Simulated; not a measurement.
input.yaml

```yaml
crystal:
  lattice:
    - [0.0, 2.9287533384, 2.9287533384]
    - [2.9287533384, 0.0, 2.9287533384]
    - [2.9287533384, 2.9287533384, 0.0]
  atoms:
    - { symbol: W, position: [0.125, 0.125, 0.125] }
    - { symbol: W, position: [0.875, 0.875, 0.875] }
hamiltonian:
  xc: revpbe
  pseudopotentials:
    kind: paw
    paw:
      W: "pseudopotentials/W.paw"
basis:
  ecutwfc: 420
  fft_grid_basis: typed
kpoints:
  mp_grid: { grid: [11, 11, 11], shift: [0, 0, 0] }
magnetization:
  spin_polarized: false
scf:
  occupations: { method: fermi_dirac, width: 0.1 }
  lower_state_search: "off"
output:
  stress: true
  write_density: true
  write_potential: true
  elf: true
  volumetric_format: npy
```

and its output:

```
Engine: dft, aarch64-unknown-linux-gnu
Pseudopotentials: kind: paw
Pseudopotential: W, paw, valence charge 14, recommended cutoff 420 eV (normal) 
Functional definition: revPBE
  parameter kappa = 1.245
  parameter beta = 0.06672455060314922
  exchange = pbe_x(kappa = kappa, mu = beta*pi^2/3)
  correlation = pbe_c(beta = beta)
Crystal: 2 atoms, lattice volume = 50.243 Å³
Basis set: ecut = 420 eV, 941 PW (Γ)
Bands: 18, of which v1, the nominal top of the filled ones, is band 14 counted from 1 (13 counted from 0)
Symmetry: 48 space group operations
Space group: Fd-3m (ITA 227), of the structure as read, at distance tolerance 3.7e-5 Å
k-points: 56 of 1331
Non-local potential: W, projectors of the file, l = 0: 3, l = 1: 2, l = 2: 2, l = 3: 1
PAW form: soft (Blöchl's): semilocal exchange-correlation on the pseudo side does not see the compensation charge
PAW frozen core: W, regenerated for the run's functional, and the local potential with it (the file was generated under x = pbe(κ = 0.804, μ = 0.2195149727645171), c = pbe(β = 0.06672455060314922))
PAW one-centre angular grid: W, 590 points (default); XC on 64 Gauss nodes
Initial density: superposition of atomic densities (neutral atoms: chi_scale 0, normalization atom), corrected by the library's trained network
Initial wavefunctions: pseudopotential atomic-orbital guess
Functional: x = revpbe(κ = 1.245, μ = 0.2195149727645171), c = pbe(β = 0.06672455060314922)
SCF iter   1: F=—  HF=-20782.583582 eV  |F-HF|=—  |Δ(HF+E_count)|=         —  Δρ=4.53e-3  dr2=5.35e-3  ethr=1.77e-3  ⟨swp⟩=5.1  Hψ=4755  notcnv=0
SCF iter   2: F=—  HF=-20782.584014 eV  |F-HF|=—  |Δ(HF+E_count)|=   4.32e-4  Δρ=2.64e-3  dr2=2.16e-3  ethr=1.91e-5  ⟨swp⟩=1.2  Hψ=1517  notcnv=0
SCF iter   3: F=—  HF=-20782.584284 eV  |F-HF|=—  |Δ(HF+E_count)|=   2.69e-4  Δρ=2.79e-4  dr2=4.47e-5  ethr=7.73e-6  ⟨swp⟩=2.1  Hψ=1320  notcnv=0
SCF iter   4: F=—  HF=-20782.584302 eV  |F-HF|=—  |Δ(HF+E_count)|=   1.89e-5  Δρ=6.55e-5  dr2=1.89e-6  ethr=1.60e-7  ⟨swp⟩=2.0  Hψ=1374  notcnv=0
SCF iter   5: F=—  HF=-20782.584304 eV  |F-HF|=—  |Δ(HF+E_count)|=   1.31e-6  Δρ=1.59e-5  dr2=1.62e-7  ethr=6.77e-9  ⟨swp⟩=2.0  Hψ=1348  notcnv=0
SCF iter   6: F=-20782.584304 eV  HF=-20782.584304 eV  |F-HF|=2.12e-8  |Δ(HF+E_count)|=   1.53e-7  Δρ=5.22e-6  dr2=1.48e-8  ethr=3.57e-10  ⟨swp⟩=8.7  Hψ=6124  notcnv=0
SCF 1 converged in 6 iterations: F = -20782.584304 eV  dr2 = 1.48e-8
SCF converged after 6 iterations
Free energy (F): -20782.584304 eV
Harris-Foulkes:  -20782.584304 eV  (|F-HF|=2.12e-8)
Internal energy: -20782.489707 eV  (E = F + TS)
E sigma→0 (E₀):  -20782.537005 eV
Entropy (-TS):   -0.094597 eV (-47.298 meV/atom)
Fermi energy:    12.222694 eV
--- Per-component energies (eV) ---
  E_band       = -417.702454
  E_kinetic    = 891.984535
  E_local      = -2232.357723  (includes V_loc(G=0)·N_el)
  E_nonlocal   = 9.454133
  E_hartree    = 815.860520
  E_xc         = -527.903053
  E_vxc        = -468.956510  (∫ρ·V_xc dr)
  E_paw        = -17143.974661  (= ΣΔE_a)
  E_vpaw       = -249.546133  (= ΣTr[D̂ρ^β])
  E_aug_tail   = -0.000127  (compensation charges beyond the density's cutoff)
  E_ewald      = -2595.528325
  E_core_change = -0.025006  (= ΣΔE_core)
  E_smearing   = -0.094597  (= −TS)
  E_closure    = -0.000000  (closes the sum)
  Σ components = -20782.584304   (vs F -20782.584304, Δ=0.00e0)
--- Stress (GPa, compression-positive) ---
       -0.015546       0.000000       0.000000
       -0.000000      -0.015546       0.000000
       -0.000000       0.000000      -0.015546
  P = ⅓ Tr σ = -0.0155 GPa (-0.155 kbar)
--- Band table (eV; the first three rows and the last of 56) ---
  k-point 0: bands = ["-60.8618", "-60.5639", "-25.4743", "-25.4743", "-25.4743", "-24.5993", "-24.5993", "-24.5993", "6.1549", "10.4324", "10.4324", "11.1549", "11.1549", "11.1549", "13.7556", "13.7556", "13.7556", "17.4044"]
  k-point 1: bands = ["-60.8573", "-60.5685", "-25.4826", "-25.4826", "-25.4729", "-24.6016", "-24.5904", "-24.5904", "6.2969", "10.3503", "10.3503", "11.1303", "11.3024", "11.3024", "13.5193", "13.7337", "13.7337", "17.3786"]
  k-point 2: bands = ["-60.8447", "-60.5815", "-25.5042", "-25.5042", "-25.4691", "-24.6077", "-24.5675", "-24.5675", "6.7057", "10.2515", "10.2515", "11.0719", "11.5323", "11.5323", "12.9388", "13.7411", "13.7411", "17.2894"]
  k-point 55: bands = ["-60.7279", "-60.7001", "-25.6760", "-25.6540", "-25.1046", "-24.9815", "-24.4106", "-24.3905", "9.4691", "9.6067", "10.3432", "10.6925", "11.8041", "12.5463", "12.5480", "12.6695", "15.9934", "16.4478"]
```

Time and hardware: the revPBE equation of state behind this (2 atoms in its input) took 1.5 s of wall time on 2 threads of Arm Neoverse V2. The host was shared, and the program was a development build.
